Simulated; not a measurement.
# EuSe, a known structure type with other elements, at an estimated volume

```
Eu Se
1.0
     0.00000    3.08348    3.08348
     3.08348    0.00000    3.08348
     3.08348    3.08348    0.00000
Eu Se
1 1
Direct
  0.00000 0.00000 0.00000
  0.50000 0.50000 0.50000
```

Level: PBE, with U_eff = 4.06 eV on Eu f (all-electron-ortho-atomic projectors), collinear spin; 420 eV; 7×7×7 Γ-centred mesh; fermi-dirac occupations (width 0.1 eV); the program, fixed geometry.

Magnetic state (reached from a saved solution, and it need not be the lowest): Eu1 up.

(1) How large are the moments?

(2) Which orbitals make up the band edges?

(3) Describe some of the short contacts.

(4) Are the atoms at rest?

(5) What is the band gap?

Origin: a known structure type with other elements, at an estimated volume, so it need not be a known compound.

Answers

(1) Eu1 +6.97 μB of spin moment in Bader basins; net size 7.00 μB a cell.

(2) Within 0.7 eV of the edges, the states project mainly on Eu f (95 %) below the gap and on Eu d (88 %) above it.

(3) Eu–Se at 3.08 Å: least valence density 0.18 e/Å³ and ELF 0.13 there. Both are smooth PAW fields, read partly inside the augmentation spheres.

(4) The forces vanish by the symmetry of the sites.

(5) The gap is 0.30 eV, indirect or between spins (the least direct gap found is 0.67 eV).

Time and hardware: the run behind this (2 atoms in its input) took 18 s (wall time) on one thread (processor not recorded). The program was a development build.
